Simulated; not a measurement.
Method: DFT PBE, scalar-relativistic, plane waves, PAW. All cells share a 420 eV cutoff and Γ-centred k meshes spaced about 0.3 Å⁻¹ or finer (0.25 for metals, 2π included). No spin polarisation.

Temperature and zero-point effects are left out.

Two forms of Zr2Te3O were relaxed alike.

A.

```cif
data_structure
_symmetry_space_group_name_H-M 'Pmm2'
_symmetry_Int_Tables_number 25
_cell_length_a 3.3840
_cell_length_b 5.4031
_cell_length_c 9.8753
_cell_angle_alpha 90.000
_cell_angle_beta 90.000
_cell_angle_gamma 90.000
_cell_volume 180.56
loop_
_atom_site_label
_atom_site_type_symbol
_atom_site_symmetry_multiplicity
_atom_site_Wyckoff_symbol
_atom_site_fract_x
_atom_site_fract_y
_atom_site_fract_z
_atom_site_occupancy
Zr1 Zr 1 b 0.00000 0.50000 0.93443 1
Zr2 Zr 1 a 0.00000 0.00000 0.61775 1
Te1 Te 1 c 0.50000 0.00000 0.86729 1
Te2 Te 1 c 0.50000 0.00000 0.37777 1
Te3 Te 1 d 0.50000 0.50000 0.66244 1
O1 O 1 d 0.50000 0.50000 0.04031 1
```

B.

```cif
data_structure
_symmetry_space_group_name_H-M 'I4/mmm'
_symmetry_Int_Tables_number 139
_cell_length_a 5.8829
_cell_length_b 5.8829
_cell_length_c 9.6865
_cell_angle_alpha 90.000
_cell_angle_beta 90.000
_cell_angle_gamma 90.000
_cell_volume 335.23
loop_
_atom_site_label
_atom_site_type_symbol
_atom_site_symmetry_multiplicity
_atom_site_Wyckoff_symbol
_atom_site_fract_x
_atom_site_fract_y
_atom_site_fract_z
_atom_site_occupancy
Zr1 Zr 4 e 0.50000 0.50000 0.20238 1
Te1 Te 4 d 0.50000 0.00000 0.25000 1
Te2 Te 2 a 0.00000 0.00000 0.00000 1
O1 O 2 b 0.50000 0.50000 0.00000 1
```

Question: Which form is favoured at zero pressure, and by what margin per atom?

Answer: B is lower, by 74 meV/atom. A has space group Pmm2 (No. 25), 30.1 Å³/atom and no gap on its mesh; B has space group I4/mmm (No. 139), 27.9 Å³/atom and no gap. Counting O or Te atoms around Zr (for each partner element, those within 1.25 times its shortest distance or 1.15 times the sum of covalent radii, where it is the nearest in units of that sum or under 1.3; a plus sign parts groups by distance over the sum of covalent radii; a slash parts the counts of unlike sites), A has Zr 2+6/8 and B has Zr 1+5. Both come from trial cells of a structure search.

Weakly bound directions are ill-defined at this level, which has no dispersion term (Pmm2), and this can change margins and order among such cells. Spin–orbit coupling, which can matter for Te, is left out. Trial moments fell under 0.15 μB along the way in Pmm2 and I4/mmm; another start might hold them. B has imaginary phonons (to 46i cm⁻¹ on its k mesh, which matters in a metal), so it may be a saddle point. Other cells relaxed within their symmetry can be saddle points.

Wall-clock times, where recorded: PBE single point (2 runs, 6 atoms), 13 to 31 s each on one thread; PBE cell relaxation (2 runs, 6 atoms), 1.9 to 7.3 min each on one thread; PBE phonon run, 27 min on 3 threads. They ran on Intel Xeon 6975P-C (Granite Rapids). Launch command of the longest: `dft run input.yaml --threads 3 --pin off --max-ram 7680MiB --backend cpu --events-out ev --progress --plain --runs-dir out`. Each time covers all that its run computed. The hosts were shared, so the times are rough. The program was a development build.
